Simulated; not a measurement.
input.yaml

```yaml
crystal:
  lattice:
    - [5.7403342927, 0.0, 0.0]
    - [-2.8701671463, 4.9712753237, 0.0]
    - [0.0, 0.0, 3.5915417208]
  atoms:
    - { symbol: Lu, position: [1.0, 0.0, 0.0] }
    - { symbol: Lu, position: [0.3333333333, 0.6666666667, 0.5] }
    - { symbol: Lu, position: [0.6666666667, 0.3333333333, 0.5] }
hamiltonian:
  xc: rpbe
  pseudopotentials:
    kind: paw
    paw:
      Lu: "pseudopotentials/Lu.paw"
basis:
  ecutwfc: 420
  fft_grid_basis: typed
kpoints:
  mp_grid: { grid: [8, 8, 10], shift: [0, 0, 0] }
magnetization:
  spin_polarized: false
scf:
  occupations: { method: fermi_dirac, width: 0.1 }
  lower_state_search: "off"
output:
  stress: true
```

Output

```
Engine: dft, aarch64-unknown-linux-gnu
Pseudopotentials: kind: paw
Pseudopotential: Lu, paw, valence charge 25, recommended cutoff 420 eV (normal) 
Functional definition: RPBE
  parameter kappa = 0.804
  parameter beta = 0.06672455060314922
  exchange = rpbe_x(kappa = kappa, mu = beta*pi^2/3)
  correlation = pbe_c(beta = beta)
Crystal: 3 atoms, lattice volume = 102.491 Å³
Basis set: ecut = 420 eV, 2029 PW (Γ)
Bands: 45, of which v1, the nominal top of the filled ones, is band 38 counted from 1 (37 counted from 0)
Symmetry: 24 space group operations
Space group: P6/mmm (ITA 191), of the structure as read, at distance tolerance 4.7e-5 Å
k-points: 60 of 640
Non-local potential: Lu, projectors of the file, l = 0: 3, l = 1: 2, l = 2: 2, l = 3: 3
PAW form: soft (Blöchl's): semilocal exchange-correlation on the pseudo side does not see the compensation charge
PAW frozen core: Lu, regenerated for the run's functional, and the local potential with it (the file was generated under x = pbe(κ = 0.804, μ = 0.2195149727645171), c = pbe(β = 0.06672455060314922))
PAW one-centre angular grid: Lu, 590 points (default); XC on 64 Gauss nodes
Initial density: superposition of atomic densities (neutral atoms: chi_scale 0, normalization atom), corrected by the library's trained network
Initial wavefunctions: pseudopotential atomic-orbital guess
Functional: x = rpbe, c = pbe(β = 0.06672455060314922)
SCF iter   1: F=—  HF=-44233.906206 eV  |F-HF|=—  |Δ(HF+E_count)|=         —  Δρ=3.25e-3  dr2=1.08e-2  ethr=1.77e-3  ⟨swp⟩=6.4  Hψ=10445  notcnv=0
SCF iter   2: F=—  HF=-44233.901549 eV  |F-HF|=—  |Δ(HF+E_count)|=   4.66e-3  Δρ=2.36e-3  dr2=6.05e-3  ethr=1.44e-5  ⟨swp⟩=3.1  Hψ=7597  notcnv=0
SCF iter   3: F=—  HF=-44233.896520 eV  |F-HF|=—  |Δ(HF+E_count)|=   5.03e-3  Δρ=1.80e-3  dr2=3.81e-3  ethr=8.06e-6  ⟨swp⟩=3.5  Hψ=6879  notcnv=0
SCF iter   4: F=—  HF=-44233.897096 eV  |F-HF|=—  |Δ(HF+E_count)|=   5.76e-4  Δρ=8.54e-4  dr2=8.05e-4  ethr=5.08e-6  ⟨swp⟩=2.6  Hψ=5733  notcnv=0
SCF iter   5: F=—  HF=-44233.897104 eV  |F-HF|=—  |Δ(HF+E_count)|=   7.74e-6  Δρ=2.44e-4  dr2=2.77e-5  ethr=1.07e-6  ⟨swp⟩=2.0  Hψ=4941  notcnv=0
SCF iter   6: F=—  HF=-44233.896978 eV  |F-HF|=—  |Δ(HF+E_count)|=   1.25e-4  Δρ=1.36e-4  dr2=1.19e-5  ethr=3.70e-8  ⟨swp⟩=3.1  Hψ=6955  notcnv=0
SCF iter   7: F=—  HF=-44233.896880 eV  |F-HF|=—  |Δ(HF+E_count)|=   9.81e-5  Δρ=5.47e-5  dr2=3.73e-6  ethr=1.58e-8  ⟨swp⟩=4.2  Hψ=7488  notcnv=0
SCF iter   8: F=—  HF=-44233.896881 eV  |F-HF|=—  |Δ(HF+E_count)|=   5.57e-7  Δρ=1.58e-5  dr2=1.25e-7  ethr=4.98e-9  ⟨swp⟩=2.7  Hψ=5791  notcnv=0
SCF iter   9: F=—  HF=-44233.896881 eV  |F-HF|=—  |Δ(HF+E_count)|=   3.69e-7  Δρ=4.77e-6  dr2=1.73e-8  ethr=1.33e-10  ⟨swp⟩=6.8  Hψ=15290  notcnv=0
SCF iter  10: F=-44233.896881 eV  HF=-44233.896881 eV  |F-HF|=5.68e-10  |Δ(HF+E_count)|=   3.07e-7  Δρ=9.76e-7  dr2=1.16e-9  ethr=2.31e-11  ⟨swp⟩=7.0  Hψ=14996  notcnv=0
SCF 1 converged in 10 iterations: F = -44233.896881 eV  dr2 = 1.16e-9
SCF converged after 10 iterations
Free energy (F): -44233.896881 eV
Harris-Foulkes:  -44233.896881 eV  (|F-HF|=5.68e-10)
Internal energy: -44233.708363 eV  (E = F + TS)
E sigma→0 (E₀):  -44233.802622 eV
Entropy (-TS):   -0.188518 eV (-62.839 meV/atom)
Fermi energy:    11.503804 eV
--- Per-component energies (eV) ---
  E_band       = -206.100740
  E_kinetic    = 1242.466066
  E_local      = -21331.740471  (includes V_loc(G=0)·N_el)
  E_nonlocal   = 1726.709953
  E_hartree    = 8930.734260
  E_xc         = -650.464955
  E_vxc        = -767.224445  (∫ρ·V_xc dr)
  E_paw        = -22158.291020  (= ΣΔE_a)
  E_vpaw       = 1062.222648  (= ΣTr[D̂ρ^β])
  E_aug_tail   = 0.000110  (compensation charges beyond the density's cutoff)
  E_ewald      = -11992.637335
  E_core_change = -0.484972  (= ΣΔE_core)
  E_smearing   = -0.188518  (= −TS)
  E_closure    = 0.000000  (closes the sum)
  Σ components = -44233.896881   (vs F -44233.896881, Δ=0.00e0)
--- Stress (GPa, compression-positive) ---
       -3.751847       0.000000       0.000000
        0.000000      -3.751847       0.000000
        0.000000       0.000000      -3.926744
  P = ⅓ Tr σ = -3.8101 GPa (-38.101 kbar)
```

The RPBE equation of state behind this (3 atoms in its input) took 11 s on 2 threads of Arm Neoverse V2. The host was shared with other jobs. The program was a development build.
